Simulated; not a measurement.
Consider a crystal of SnBr4 in space group I4/mmm (No. 139), with Sn on 2b; Br on 8f.

All numbers below come from DFT PBE, scalar-relativistic, plane waves, PAW. Cutoff 420 eV, Γ-centred mesh, Gaussian smearing, no spin polarisation.

Energies over the elements count from the elements' standard structures at the same level, with no fitted energy shifts. The references include grey tin and crystalline Br.

**Question.** Which cell and coordinates does it relax to?

**Answer.**

Space group I4/mmm (No. 139). a = 6.570 Å, b = 6.570 Å, c = 8.098 Å, α = 90.00°, β = 90.00°, γ = 90.00°
| atom | site | symmetry | x | y | z |
| --- | --- | --- | --- | --- | --- |
| Sn | 2b | 4/mmm | 0.0000 | 0.0000 | 0.5000 |
| Br | 8f | ..2/m | 0.2500 | 0.2500 | 0.2500 |

Around Sn lie 8 Br at 3.08 Å; Br is surrounded by 2 Sn at 3.08 Å and 4 Br at 3.28 Å. Another local minimum with the same sites may exist.

**Question.** And its energy and gap?

**Answer.** The energy over the elements is −0.18 eV/atom. The gap on the 8×8×8 mesh of the 5-atom cell is 0 eV (a metal). It lies below the elements, which doesn't yet make it stable against other compounds or structures.

The last run used Gaussian smearing of 0.10 eV. The reference form of Br is held partly by dispersion forces, which this level lacks. A structure relaxed within its symmetry needn't be a true minimum.

Wall-clock times with 5 atoms in the input, where recorded: PBE single point, 3 s; PBE cell relaxation (2 runs), 15 to 20 s each. They ran on one thread of Intel Xeon Platinum 8581C (Emerald Rapids). This isn't a like-for-like benchmark. The hosts were shared, so the times are rough. The program was a development build.
